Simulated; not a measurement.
The calculation used DFT PBE, scalar-relativistic, plane waves, PAW. The screen uses 420 eV, coarse Γ-centred meshes (up to 0.6 Å⁻¹ on the start cell), Gaussian smearing of 0.2 eV, tolerances of 0.08 eV/Å and 0.8 GPa and 16 steps at most, with the symmetry of each start kept. No spin polarisation. Energies are free energies per atom, good to about 0.1 eV/atom between metallic cells, end volumes are rough, and groups of ends are read at 0.1 Å.

Two unrelaxed guesses for CdSe4:

A.

```cif
data_structure
_symmetry_space_group_name_H-M 'I-43m'
_symmetry_Int_Tables_number 217
_cell_length_a 6.3900
_cell_length_b 6.3900
_cell_length_c 6.3900
_cell_angle_alpha 90.000
_cell_angle_beta 90.000
_cell_angle_gamma 90.000
_cell_volume 260.92
loop_
_atom_site_label
_atom_site_type_symbol
_atom_site_symmetry_multiplicity
_atom_site_Wyckoff_symbol
_atom_site_fract_x
_atom_site_fract_y
_atom_site_fract_z
_atom_site_occupancy
Cd1 Cd 2 a 0.00000 0.00000 0.00000 1
Se1 Se 8 c 0.26000 0.26000 0.74000 1
```

B.

```cif
data_structure
_symmetry_space_group_name_H-M 'Pm-3m'
_symmetry_Int_Tables_number 221
_cell_length_a 6.4414
_cell_length_b 6.4414
_cell_length_c 6.4414
_cell_angle_alpha 90.000
_cell_angle_beta 90.000
_cell_angle_gamma 90.000
_cell_volume 267.27
loop_
_atom_site_label
_atom_site_type_symbol
_atom_site_symmetry_multiplicity
_atom_site_Wyckoff_symbol
_atom_site_fract_x
_atom_site_fract_y
_atom_site_fract_z
_atom_site_occupancy
Cd1 Cd 1 b 0.50000 0.50000 0.50000 1
Cd2 Cd 1 a 0.00000 0.00000 0.00000 1
Se1 Se 8 g 0.31906 0.31906 0.31906 1
```

**Question.** Does the order of the two change on relaxation?

**Answer.** As given, A is lower by 3.61 eV/atom. Relaxed, both fall into the same structure. A goes from I-43m at 26.1 Å³/atom to Im-3m at 26.0 Å³/atom and gains 0.03 eV/atom. B goes from Pm-3m at 26.7 Å³/atom to Im-3m at 26.3 Å³/atom and gains 3.63 eV/atom. The closest pair in A goes from Cd–Se at 2.66 Å to Cd–Se at 2.76 Å. The closest pair in B goes from Cd–Se at 2.02 Å to Cd–Se at 2.77 Å. At the end, in A: around Cd lie 8 Se at 2.76 Å; Se has 2 Cd at 2.76 Å and 6 Se at 3.19 Å. The lowest end among all the guesses of this search lies 0.44 eV/atom under the better of the two.

Run times: of two of the runs behind this (PBE cell relaxation; inputs of 5 to 10 atoms), the shorter took 4.1 s of wall time and the longer 18 s, on one thread of AMD EPYC 9R45 (Zen 5). Launch command: `dft run input.yaml --threads 1 --pin off --max-ram 2560MiB --backend cpu --events-out ev --progress --plain --runs-dir out`. The hosts were shared with other jobs. The program was a development build.
